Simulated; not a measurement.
Crystal: TeO$_{2}$, fluorite type, 3 atoms in the cell.

All numbers below come from an electronic-structure code, r²SCAN, all-electron LAPW, point nucleus.

k-mesh 11×11×11 Γ-centred; Fermi–Dirac smearing of 0.1 eV; no spin polarisation; no spin–orbit coupling.

The fit to the energies gives V₀ = 12.648 Å³/atom (a₀ = 5.334 Å), B₀ = 181 GPa, B₀′ = 4.46.

Task: What pressure does the program print at V = 13.541 Å³/atom, and how far above the lowest computed point (V = 12.760 Å³/atom) does the energy lie?

Result: -10.59 GPa and 30.86 meV/atom. All points:

| V (Å³/atom) | a (Å) | E − E(min) (meV/atom) | P (GPa) |
| --- | --- | --- | --- |
| 11.979 | 5.2384 | 21.53 | 11.09 |
| 12.369 | 5.2947 | 3.07 | 4.24 |
| 12.760 | 5.3499 | 0.00 | -1.56 |
| 13.151 | 5.4039 | 9.94 | -6.46 |
| 13.541 | 5.4569 | 30.86 | -10.59 |

This cubic structure is a model: it isn't the usual form of the substance at ambient conditions, and such phases are metastable or hypothetical.
